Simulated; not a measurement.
# NaF (001) on Nb(100): work function and capacitance, part 2 of 4

Aim: how a film of NaF (001) changes the work function of Nb(100), and how thick it looks to a field.

Plane-wave DFT, PBEsol, built-in PAW (the session's first sound run).

So far, work function, upper face (eV): step 2 (the bare metal) 3.69.

## 3. Film on the metal, relaxed, 7 atoms, units 1

System of this step: 1 unit of NaF (001) on Nb(100). The cell holds 7 atoms: 5 Nb, 1 Na and 1 F. Its edges and angles: a = 3.274 Å, b = 3.274 Å, c = 26.963 Å, α = 90.0°, β = 90.0°, γ = 90.0°. Regions: metal, 5 atoms (5 Nb); film, 2 atoms (1 Na and 1 F). Vacuum lies along c.

The structure is relaxed first, because levels and dipoles at a surface follow the positions of the outer atoms.

Contents of input.yaml:

```yaml
crystal:
  lattice:
    - [3.2739044, 0.0, 0.0]
    - [0.0, 3.2739044, 0.0]
    - [0.0, 0.0, 26.9625523248]
  atoms:
    - { symbol: Nb, position: [0.0, 0.0, 0.3337962924] }
    - { symbol: Nb, position: [0.5, 0.5, 0.3953821935] }
    - { symbol: Nb, position: [0.0, 0.0, 0.4569680946] }
    - { symbol: Nb, position: [0.5, 0.5, 0.5185539957] }
    - { symbol: Nb, position: [0.0, 0.0, 0.5801398969] }
    - { symbol: Na, position: [0.5, 0.5, 0.6662037076] }
    - { symbol: F, position: [0.0, 0.0, 0.6662037076] }
kpoints:
  mp_grid: { grid: [10, 10, 1] }
hamiltonian:
  xc: pbesol
scf:
  occupations: { method: fermi_dirac, width: 0.1 }
  convergence: { dr2_threshold: 1.0e-09 }
efield:
  axis: 3
  dipole_correction: true
  ramp_position: 0.97
  ramp_width: 0.06
relax:
  f_tol: 0.01
  max_steps: 90
  constraints: [{ sites: [0, 1] }]
output:
  write_potential: true
  write_density: true
  volumetric_format: npy
```

Command:

```
dft run input.yaml --threads 8 --pin off --max-ram 12288MiB --backend cpu --events-out ev --progress --plain --runs-dir out
```

Numbers of over 12 decimals in the logs are rounded to 6 here.

Log:

```text
[...]
Crystal: 7 atoms, lattice volume = 288.997 Å³
Basis set: ecut = 420 eV, 5699 PW (Γ), exchange–correlation on 48×48×384 points (8 copies of the dense FFT grid, shifted against one another)
Bands: 49, of which v1, the nominal top of the filled ones, is band 41 counted from 1 (40 counted from 0)
Symmetry: 8 space group operations
[...]
k-points: 21 of 100
[...]
SCF iter   1: F=—  HF=-24752.935164 eV  |F-HF|=—  |Δ(HF+E_count)|=         —  Δρ=1.47e-2  dr2=1.49e1  ethr=1.77e-3  p=0.134 e·Å  D=8.40e-2 V/Å  ΔV_dip=-2.26 eV  dr2_dipole=4.26e0  V_vac-E_F(+/−)=1.71/3.97 eV  ⟨swp⟩=8.0  Hψ=4481  notcnv=0
[...]
SCF iter  15: F=-24752.571373 eV  HF=-24752.571373 eV  |F-HF|=5.46e-10  |Δ(HF+E_count)|=  2.55e-10  Δρ=1.89e-7  dr2=4.44e-10  ethr=1.23e-12  p=0.125 e·Å  D=7.82e-2 V/Å  ΔV_dip=-2.11 eV  dr2_dipole=4.55e-10  V_vac-E_F(+/−)=1.73/3.84 eV  ⟨swp⟩=9.3  Hψ=6495  notcnv=0
SCF 1 converged in 15 iterations: F = -24752.571373 eV  dr2 = 4.44e-10
[...]
relax step   1: F+E_penalty+E_count = -24752.57137272 eV  Δ(F+E_penalty+E_count) = +0.000e0 eV  max|allowed force component| = 1.360e0 eV/Å  Δτ_max = 0.0000 Å  (15 SCF iters, accepted)
[...]
SCF iter   1: F=—  HF=-24752.891483 eV  |F-HF|=—  |Δ(HF+E_count)|=         —  Δρ=1.57e-2  dr2=5.98e0  ethr=3.10e-3  p=0.125 e·Å  D=7.82e-2 V/Å  ΔV_dip=-2.11 eV  dr2_dipole=1.04e0  V_vac-E_F(+/−)=1.82/3.93 eV  ⟨swp⟩=6.3  Hψ=2788  notcnv=0
[...]
SCF iter  12: F=-24752.653125 eV  HF=-24752.653125 eV  |F-HF|=1.02e-10  |Δ(HF+E_count)|=   3.87e-9  Δρ=3.28e-7  dr2=8.59e-10  ethr=1.23e-12  p=0.125 e·Å  D=7.81e-2 V/Å  ΔV_dip=-2.10 eV  dr2_dipole=2.50e-11  V_vac-E_F(+/−)=1.75/3.86 eV  ⟨swp⟩=7.1  Hψ=6761  notcnv=0
SCF 2 converged in 12 iterations: F = -24752.653125 eV  dr2 = 8.59e-10
relax step   2: F+E_penalty+E_count = -24752.65312487 eV  Δ(F+E_penalty+E_count) = -8.175e-2 eV  max|allowed force component| = 1.285e0 eV/Å  Δτ_max = 0.1946 Å  (12 SCF iters, accepted)
SCF iter   1: F=—  HF=-24752.969632 eV  |F-HF|=—  |Δ(HF+E_count)|=         —  Δρ=1.44e-2  dr2=5.91e0  ethr=3.10e-3  p=0.125 e·Å  D=7.81e-2 V/Å  ΔV_dip=-2.10 eV  dr2_dipole=1.24e0  V_vac-E_F(+/−)=1.75/3.85 eV  ⟨swp⟩=5.0  Hψ=2474  notcnv=0
[...]
SCF iter  13: F=-24752.754708 eV  HF=-24752.754708 eV  |F-HF|=3.38e-10  |Δ(HF+E_count)|=   3.02e-9  Δρ=1.64e-7  dr2=6.66e-10  ethr=1.23e-12  p=0.122 e·Å  D=7.62e-2 V/Å  ΔV_dip=-2.05 eV  dr2_dipole=3.03e-10  V_vac-E_F(+/−)=1.78/3.83 eV  ⟨swp⟩=9.3  Hψ=6304  notcnv=0
SCF 3 converged in 13 iterations: F = -24752.754708 eV  dr2 = 6.66e-10
relax step   3: F+E_penalty+E_count = -24752.75470762 eV  Δ(F+E_penalty+E_count) = -1.016e-1 eV  max|allowed force component| = 1.543e-1 eV/Å  Δτ_max = 0.1904 Å  (13 SCF iters, accepted)
[...]
relax step   4: F+E_penalty+E_count = -24752.75796456 eV  Δ(F+E_penalty+E_count) = -3.257e-3 eV  max|allowed force component| = 5.316e-2 eV/Å  Δτ_max = 0.0385 Å  (11 SCF iters, accepted)
[...]
relax step   5: F+E_penalty+E_count = -24752.75845085 eV  Δ(F+E_penalty+E_count) = -4.863e-4 eV  max|allowed force component| = 2.380e-2 eV/Å  Δτ_max = 0.0141 Å  (10 SCF iters, accepted)
[...]
relax step   6: F+E_penalty+E_count = -24752.75861703 eV  Δ(F+E_penalty+E_count) = -1.662e-4 eV  max|allowed force component| = 1.465e-2 eV/Å  Δτ_max = 0.0064 Å  (9 SCF iters, accepted)
SCF iter   1: F=—  HF=-24752.758545 eV  |F-HF|=—  |Δ(HF+E_count)|=         —  Δρ=2.34e-4  dr2=1.68e-3  ethr=1.78e-5  p=0.117 e·Å  D=7.35e-2 V/Å  ΔV_dip=-1.98 eV  dr2_dipole=4.04e-4  V_vac-E_F(+/−)=1.85/3.83 eV  ⟨swp⟩=2.0  Hψ=1667  notcnv=0
[...]
SCF iter   9: F=-24752.758699 eV  HF=-24752.758699 eV  |F-HF|=8.00e-11  |Δ(HF+E_count)|=  5.13e-10  Δρ=1.46e-7  dr2=2.34e-10  ethr=1.23e-12  p=0.114 e·Å  D=7.16e-2 V/Å  ΔV_dip=-1.93 eV  dr2_dipole=5.80e-11  V_vac-E_F(+/−)=1.90/3.83 eV  ⟨swp⟩=9.3  Hψ=6409  notcnv=0
SCF 7 converged in 9 iterations: F = -24752.758699 eV  dr2 = 2.34e-10
relax step   7: F+E_penalty+E_count = -24752.75869927 eV  Δ(F+E_penalty+E_count) = -8.224e-5 eV  max|allowed force component| = 1.186e-3 eV/Å  Δτ_max = 0.0069 Å  (9 SCF iters, accepted)
NSCF: frozen V_eff on 21 k-points
[...]
SCF converged after 9 iterations
Free energy (F): -24752.758699 eV
[...]
Internal energy: -24752.536522 eV  (E = F + TS)
E sigma→0 (E₀):  -24752.647611 eV
Entropy (-TS):   -0.222177 eV (-31.740 meV/atom)
Fermi energy:    4.546380 eV
Dipole field:    D = 0.071626 V/Å  (p = 0.114393 e·Å, saw-weighted, corrected)
Work function:   Φ+ = 1.9031 eV   Φ− = 3.8345 eV
[...]
--- Forces (eV/Å), atoms counted from 1 ---
  atom   1  Nb     0.00000000     0.00000000     1.49187173
  atom   2  Nb    -0.00000000     0.00000000    -1.49108810
  atom   3  Nb    -0.00000000     0.00000000    -0.00118583
  atom   4  Nb    -0.00000000     0.00000000     0.00022986
  atom   5  Nb     0.00000000     0.00000000    -0.00045806
  atom   6  Na     0.00000000     0.00000000     0.00089493
  atom   7  F     -0.00000000     0.00000000    -0.00027809
  max |Σ_I F_I| component: 1.36e-5 eV/Å
--- Band table (eV; the first three rows and the last of 21) ---
  k-point 0: bands = [... 37 lower, 4.6546, 4.7417, 4.7417, 4.7859, 4.9497, 4.9497, 5.3137, 5.4437, ... 4 higher]
  k-point 1: bands = [... 37 lower, 4.3858, 4.5175, 4.5783, 4.6474, 4.9281, 5.0599, 5.1312, 5.1990, ... 4 higher]
  k-point 2: bands = [... 37 lower, 3.9710, 4.0910, 4.4594, 4.6115, 4.8622, 4.9233, 5.1605, 5.5406, ... 4 higher]
  k-point 20: bands = [... 37 lower, 3.5505, 3.5505, 4.7370, 4.7370, 6.7204, 6.7204, 6.8526, 7.5246, ... 4 higher]
--- Relaxed structure (7 steps of the walk, 7 accepted, 0 SCFs on fresh bases) ---
  F+E_penalty+E_count = -24752.75869927 eV   max|allowed force component| = 1.186e-3 eV/Å
  atoms:
    - { symbol: Nb, position: [0.0, 0.0, 0.3337962924] }
    - { symbol: Nb, position: [0.5, 0.5, 0.3953821935] }
    - { symbol: Nb, position: [0, 0.0, 0.455213] }
    - { symbol: Nb, position: [0.5, 0.5, 0.518423] }
    - { symbol: Nb, position: [0, 0.0, 0.571079] }
    - { symbol: Na, position: [0.5, 0.5, 0.659641] }
    - { symbol: F, position: [0, 0.0, 0.656699] }
```

It took 22 s on 8 threads of Arm Neoverse V2, shared host; peak memory 0.97 GiB; 2.8 min of CPU time.

The steps of the relaxation:

```tsv
step	energy less that of the first step (eV)	largest force component (eV/Å)
1	0.0000	1.3601
2	-0.0818	1.2847
3	-0.1833	0.1543
4	-0.1866	0.0532
5	-0.1871	0.0238
6	-0.1872	0.0147
7	-0.1873	0.0012
```

Forces are held to the 8 operations that the run works with; a distortion that breaks them can't arise in this run.

The atoms that moved most (Å):

```tsv
atom	dx	dy	dz	length
F7	0.000	0.000	-0.256	0.256
Nb5	0.000	0.000	-0.244	0.244
Na6	0.000	0.000	-0.177	0.177
Nb3	0.000	0.000	-0.047	0.047
```

Final coordinates:

```cif
data_structure
_symmetry_space_group_name_H-M 'P 1'
_symmetry_Int_Tables_number 1
_cell_length_a 3.2739
_cell_length_b 3.2739
_cell_length_c 26.9626
_cell_angle_alpha 90.000
_cell_angle_beta 90.000
_cell_angle_gamma 90.000
_cell_volume 289.00
loop_
_atom_site_label
_atom_site_type_symbol
_atom_site_fract_x
_atom_site_fract_y
_atom_site_fract_z
_atom_site_occupancy
Nb1 Nb 0.00000 0.00000 0.33380 1
Nb2 Nb 0.50000 0.50000 0.39538 1
Nb3 Nb 0.00000 0.00000 0.45521 1
Nb4 Nb 0.50000 0.50000 0.51842 1
Nb5 Nb 0.00000 0.00000 0.57108 1
Na6 Na 0.50000 0.50000 0.65964 1
F7 F 0.00000 0.00000 0.65670 1
```

Numbers from this step:

| Quantity | Value |
| --- | --- |
| energy at zero smearing | -24752.6476 eV |
| work function, upper face | 1.903 eV |
| work function, lower face | 3.834 eV |
| dipole along the normal | 0.1144 e·Å |
| step between the vacuum levels | -1.931 eV |

Running mean over 1.661 and then 2.315 Å of the planar mean; the ramp of the sawtooth is left out. Electron's electrostatic potential energy less the Fermi level against z:

```tsv
z (Å)	electron's electrostatic potential energy less the Fermi level (eV)
3.5	3.83
4.0	3.83
4.5	3.82
5.0	3.80
5.5	3.75
6.0	3.59
6.5	3.12
7.0	1.88
7.5	-0.431
8.0	-3.39
8.5	-6.38
9.0	-8.91
9.5	-10.5
10.0	-11.1
10.5	-11.2
11.0	-11.3
11.5	-11.3
12.0	-11.2
12.5	-11.1
13.0	-11.1
13.5	-11.5
14.0	-12.0
14.5	-12.2
15.0	-11.6
15.5	-9.91
16.0	-7.89
16.5	-6.44
17.0	-5.56
17.5	-5.07
18.0	-4.44
18.5	-3.20
19.0	-1.51
19.5	0.145
20.0	1.16
20.5	1.52
21.0	1.68
21.5	1.77
22.0	1.83
22.5	1.86
23.0	1.88
23.5	1.89
```

The relaxation took 7 steps and lowered the energy by 0.19 eV; the largest force on the free atoms ends at 0.0012 eV/Å.

The work function is now 1.90 eV, -1.79 eV from the bare metal.

## 4. Atoms held, 7 atoms, units 1, field 0.1 V/Å

A sawtooth potential applies the field, turning back in the middle of the vacuum. With the dipole correction the typed value is the field outside the slab. The induced dipole is small, so the SCF threshold is tight.

Contents of input.yaml:

```yaml
crystal:
  lattice:
    - [3.2739044, 0.0, 0.0]
    - [0.0, 3.2739044, 0.0]
    - [0.0, 0.0, 26.9625523248]
  atoms:
    - { symbol: Nb, position: [0.0, 0.0, 0.3337962924] }
    - { symbol: Nb, position: [0.5, 0.5, 0.3953821935] }
    - { symbol: Nb, position: [0.0, 0.0, 0.455213416] }
    - { symbol: Nb, position: [0.5, 0.5, 0.51842291] }
    - { symbol: Nb, position: [0.0, 0.0, 0.5710789469] }
    - { symbol: Na, position: [0.5, 0.5, 0.6596413684] }
    - { symbol: F, position: [0.0, 0.0, 0.6566985157] }
kpoints:
  mp_grid: { grid: [10, 10, 1] }
hamiltonian:
  xc: pbesol
scf:
  occupations: { method: fermi_dirac, width: 0.1 }
  convergence: { dr2_threshold: 1.0e-10 }
efield:
  axis: 3
  dipole_correction: true
  ramp_position: 0.97
  ramp_width: 0.06
  amplitude: 0.1
output:
  write_potential: true
  write_density: true
  volumetric_format: npy
```

Log:

```text
[...]
Crystal: 7 atoms, lattice volume = 288.997 Å³
Basis set: ecut = 420 eV, 5699 PW (Γ)
Bands: 49, of which v1, the nominal top of the filled ones, is band 41 counted from 1 (40 counted from 0)
Symmetry: 8 space group operations
[...]
k-points: 21 of 100
[...]
SCF iter   1: F=—  HF=-24759.886704 eV  |F-HF|=—  |Δ(HF+E_count)|=         —  Δρ=6.30e-2  dr2=6.95e1  ethr=3.10e-3  p=0.071 e·Å  D=4.44e-2 V/Å  ΔV_dip=-1.20 eV  dr2_dipole=4.73e0  V_vac-E_F(+/−)=7.55/6.28 eV  ⟨swp⟩=9.3  Hψ=4851  notcnv=0
[...]
SCF iter  20: F=-24752.774877 eV  HF=-24752.774877 eV  |F-HF|=5.09e-11  |Δ(HF+E_count)|=  3.64e-12  Δρ=2.64e-8  dr2=4.53e-11  ethr=1.00e-12  p=0.204 e·Å  D=1.28e-1 V/Å  ΔV_dip=-3.45 eV  dr2_dipole=3.07e-11  V_vac-E_F(+/−)=2.27/3.25 eV  ⟨swp⟩=2.2  Hψ=1843  notcnv=0
SCF 1 converged in 20 iterations: F = -24752.774877 eV  dr2 = 4.53e-11
[...]
SCF converged after 20 iterations
Free energy (F): -24752.774877 eV
[...]
Internal energy: -24752.553287 eV  (E = F + TS)
E sigma→0 (E₀):  -24752.664082 eV
Entropy (-TS):   -0.221590 eV (-31.656 meV/atom)
Fermi energy:    4.586528 eV
Dipole field:    D = 0.127974 V/Å  (p = 0.204388 e·Å, saw-weighted, corrected)
Work function:   not extracted (applied field tilts the vacuum); planar V_es + V_field profile in the machine report
[...]
--- Band table (eV; the first three rows and the last of 21) ---
  k-point 0: bands = [... 37 lower, 4.6700, 4.7819, 4.7819, 4.8260, 4.9897, 4.9897, 5.3538, 5.4838, ... 4 higher]
  k-point 1: bands = [... 37 lower, 4.4224, 4.5576, 4.6250, 4.6986, 4.9683, 5.0965, 5.1712, 5.2381, ... 4 higher]
  k-point 2: bands = [... 37 lower, 4.0110, 4.1268, 4.4963, 4.6517, 4.9024, 4.9700, 5.2308, 5.5698, ... 4 higher]
  k-point 20: bands = [... 37 lower, 3.5900, 3.5900, 4.7766, 4.7766, 6.7585, 6.7585, 6.8914, 7.5638, ... 4 higher]
```

Wall time 8.3 s (8 threads); peak memory 1 GiB.

Numbers from this step:

```
energy at zero smearing : -24752.6641 eV
dipole along the normal : 0.2044 e·Å
```

The dipole is 0.204 e·Å.

## 5. Atoms held, 7 atoms, units 1, field -0.1 V/Å

Edit input.yaml of step 4 so:

```diff
@@ -25,3 +25,3 @@
   ramp_width: 0.06
-  amplitude: 0.1
+  amplitude: -0.1
 output:
```

Log:

```text
[...]
Crystal: 7 atoms, lattice volume = 288.997 Å³
Basis set: ecut = 420 eV, 5699 PW (Γ)
Bands: 49, of which v1, the nominal top of the filled ones, is band 41 counted from 1 (40 counted from 0)
Symmetry: 8 space group operations
[...]
k-points: 21 of 100
[...]
SCF iter   1: F=—  HF=-24759.905382 eV  |F-HF|=—  |Δ(HF+E_count)|=         —  Δρ=6.30e-2  dr2=6.95e1  ethr=3.10e-3  p=-0.071 e·Å  D=-4.45e-2 V/Å  ΔV_dip=1.20 eV  dr2_dipole=4.50e0  V_vac-E_F(+/−)=6.26/7.54 eV  ⟨swp⟩=9.3  Hψ=4884  notcnv=0
[...]
SCF iter  21: F=-24752.752045 eV  HF=-24752.752045 eV  |F-HF|=9.46e-11  |Δ(HF+E_count)|=  1.96e-10  Δρ=3.98e-8  dr2=4.52e-11  ethr=1.00e-12  p=0.023 e·Å  D=1.45e-2 V/Å  ΔV_dip=-0.39 eV  dr2_dipole=2.53e-11  V_vac-E_F(+/−)=1.50/4.37 eV  ⟨swp⟩=10.4  Hψ=4385  notcnv=0
WARN: efield: at this solve's end the planar-averaged density reaches 1.32e-5 e/Å³ inside the ramp window [0.9329, 0.0671] (bound 1e-5 e/Å³); the window's nearer edge stands 7.19 Å from this solve's nearest atom along the axis. Its free energy, forces, stress, dipole, levels and responses can be off, and this figure does not tell by how much. A short vacuum, a low `basis.ecutwfc` or `basis.ecutrho_ratio` and negative occupations (`scf.occupations.method`) can put density there. See the manual's quickstart, § The vacuum guard
SCF 1 converged in 21 iterations: F = -24752.752045 eV  dr2 = 4.52e-11
[...]
SCF converged after 21 iterations
Free energy (F): -24752.752045 eV
[...]
Internal energy: -24752.529443 eV  (E = F + TS)
E sigma→0 (E₀):  -24752.640744 eV
Entropy (-TS):   -0.222601 eV (-31.800 meV/atom)
Fermi energy:    4.500724 eV
Dipole field:    D = 0.014487 V/Å  (p = 0.023136 e·Å, saw-weighted, corrected)
Work function:   not extracted (applied field tilts the vacuum); planar V_es + V_field profile in the machine report
[...]
Vacuum region:   at the solve's end the planar-averaged density reaches 1.32e-5 e/Å³ inside the ramp window [0.9329, 0.0671] (bound 1e-5 e/Å³)
[...]
--- Band table (eV; the first three rows and the last of 21) ---
  k-point 0: bands = [... 37 lower, 4.6343, 4.6960, 4.6960, 4.7404, 4.9042, 4.9042, 5.2681, 5.3979, ... 4 higher]
  k-point 1: bands = [... 37 lower, 4.3423, 4.4718, 4.5233, 4.5985, 4.8823, 5.0177, 5.0856, 5.1549, ... 4 higher]
  k-point 2: bands = [... 37 lower, 3.9254, 4.0497, 4.4171, 4.5658, 4.8165, 4.8703, 5.0893, 5.5063, ... 4 higher]
  k-point 20: bands = [... 37 lower, 3.5053, 3.5053, 4.6919, 4.6919, 6.6766, 6.6766, 6.8085, 7.4799, ... 4 higher]
```

The job ended after 8.6 s (8 threads; peak memory 1 GiB; 65 s of CPU time).

This step gave:

| Property | Result |
| --- | --- |
| energy at zero smearing | -24752.6407 eV |
| dipole along the normal | 0.02314 e·Å |

The dipole is 0.0231 e·Å.

(Part 2 of 4 ends here.)

[Logs are printed without paths, hosts, clocks, repeated set-up lines and the standing remarks that a program may print on its own settings, such as how far it seeks lower states.]

[Hosts, paths, dates, database ids (printed as entryN), source tags and the programs' standing remarks are cut or masked in the printed files.]

[Maps of the electrostatic potential energy from the program leave out the sawtooth potential of an applied field or a dipole correction, so their vacuum need not be flat; planar profiles and work functions include it.]
